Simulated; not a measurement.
The calculation used DFT PBE, scalar-relativistic, plane waves, PAW. All cells share a 420 eV cutoff and Γ-centred k meshes spaced at most about 0.3 Å⁻¹ (about 0.25 or finer for metals, 2π included). No spin polarisation in the final relaxations.

These are static total energies at zero pressure. All come from trial cells, and lower structures may exist.

Question: Which of these relaxed structures of ScAl is the lowest in energy?
A.

```cif
data_structure
_symmetry_space_group_name_H-M 'P6/mmm'
_symmetry_Int_Tables_number 191
_cell_length_a 2.9856
_cell_length_b 2.9856
_cell_length_c 5.8063
_cell_angle_alpha 90.000
_cell_angle_beta 90.000
_cell_angle_gamma 120.000
_cell_volume 44.82
loop_
_atom_site_label
_atom_site_type_symbol
_atom_site_symmetry_multiplicity
_atom_site_Wyckoff_symbol
_atom_site_fract_x
_atom_site_fract_y
_atom_site_fract_z
_atom_site_occupancy
Sc1 Sc 1 a 0.00000 0.00000 0.00000 1
Al1 Al 1 b 0.00000 0.00000 0.50000 1
```

B.

```cif
data_structure
_symmetry_space_group_name_H-M 'Fm-3m'
_symmetry_Int_Tables_number 225
_cell_length_a 5.6606
_cell_length_b 5.6606
_cell_length_c 5.6606
_cell_angle_alpha 90.000
_cell_angle_beta 90.000
_cell_angle_gamma 90.000
_cell_volume 181.38
loop_
_atom_site_label
_atom_site_type_symbol
_atom_site_symmetry_multiplicity
_atom_site_Wyckoff_symbol
_atom_site_fract_x
_atom_site_fract_y
_atom_site_fract_z
_atom_site_occupancy
Sc1 Sc 4 a 0.00000 0.00000 0.00000 1
Al1 Al 4 b 0.50000 0.00000 0.00000 1
```

C.

```cif
data_structure
_symmetry_space_group_name_H-M 'P6_3/mmc'
_symmetry_Int_Tables_number 194
_cell_length_a 3.2066
_cell_length_b 3.2066
_cell_length_c 9.2846
_cell_angle_alpha 90.000
_cell_angle_beta 90.000
_cell_angle_gamma 120.000
_cell_volume 82.68
loop_
_atom_site_label
_atom_site_type_symbol
_atom_site_symmetry_multiplicity
_atom_site_Wyckoff_symbol
_atom_site_fract_x
_atom_site_fract_y
_atom_site_fract_z
_atom_site_occupancy
Sc1 Sc 2 c 0.33333 0.66667 0.25000 1
Al1 Al 2 a 0.00000 0.00000 0.00000 1
```

D.

```cif
data_structure
_symmetry_space_group_name_H-M 'P6_3/mmc'
_symmetry_Int_Tables_number 194
_cell_length_a 3.2194
_cell_length_b 3.2194
_cell_length_c 9.3818
_cell_angle_alpha 90.000
_cell_angle_beta 90.000
_cell_angle_gamma 120.000
_cell_volume 84.21
loop_
_atom_site_label
_atom_site_type_symbol
_atom_site_symmetry_multiplicity
_atom_site_Wyckoff_symbol
_atom_site_fract_x
_atom_site_fract_y
_atom_site_fract_z
_atom_site_occupancy
Sc1 Sc 2 a 0.00000 0.00000 0.00000 1
Al1 Al 2 c 0.33333 0.66667 0.25000 1
```

Answer: C. It has Sc and Al ordered on dhcp sites, space group P6_3/mmc (No. 194); the next, D, with Sc and Al ordered on dhcp sites, space group P6_3/mmc (No. 194), lies 38 meV/atom higher. Counting all near atoms (those within 1.25 times the shortest distance at each site), the lowest and the next both have Sc 12, Al 12.

Cells relaxed within their symmetry can be saddle points. Some types were kept out of the candidates beforehand, so the set may lack a known form.

Timing: 4 of the runs behind this (PBE cell relaxation; inputs of 2 to 4 atoms) took 26 to 91 s of wall time each, on one thread of Intel Xeon Platinum 8259CL (Skylake/Cascade Lake). Launch command: `dft run input.yaml --threads 1 --pin off --max-ram 2560MiB --backend cpu --events-out ev --progress --plain --runs-dir out`. The hosts were shared, and the program was a development build.
